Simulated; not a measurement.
## In4S3 (P-6m2) at 2 levels of theory

One geometry, relaxed with PBE; plane waves with PAW potentials, scalar-relativistic. No spin polarisation. Gaps are the least over mesh and band path; pressure is positive in compression.

```cif
data_structure
_symmetry_space_group_name_H-M 'P-6m2'
_symmetry_Int_Tables_number 187
_cell_length_a 3.9000
_cell_length_b 3.9000
_cell_length_c 16.4695
_cell_angle_alpha 90.000
_cell_angle_beta 90.000
_cell_angle_gamma 120.000
_cell_volume 216.94
loop_
_atom_site_label
_atom_site_type_symbol
_atom_site_symmetry_multiplicity
_atom_site_Wyckoff_symbol
_atom_site_fract_x
_atom_site_fract_y
_atom_site_fract_z
_atom_site_occupancy
In1 In 2 g 0.00000 0.00000 0.91409 1
In2 In 2 i 0.66667 0.33333 0.60929 1
S1 S 2 h 0.33333 0.66667 0.84166 1
S2 S 1 b 0.00000 0.00000 0.50000 1
```

| level | cutoff (eV) | k mesh | gap (eV) | pressure (GPa) |
| --- | --- | --- | --- | --- |
| PBE | 420 | 12×12×4 | 0.05 | 0.0 |

Task: What comes out on the same cell with r2SCAN?

Result:
```tsv
level	cutoff (eV)	k mesh	gap (eV)	pressure (GPa)
r2SCAN	500	12×12×4	0.37	-1.3
```

The cell holds layers, chains or molecules and no dispersion correction was added, so their binding is poorly described.

The cell was found from a proposed guess, not taken from experiment.

Wall time of the runs with 7 atoms in the input, where recorded: PBE cell relaxation (2 runs), 41 s to 3 min each; PBE single point, 2.1 min; r2SCAN single point, 3.1 min. They ran on one thread of Intel Xeon 6975P-C (Granite Rapids). The times give a sense of scale, and aren't a controlled comparison. The hosts were shared with other jobs. The program was a development build.
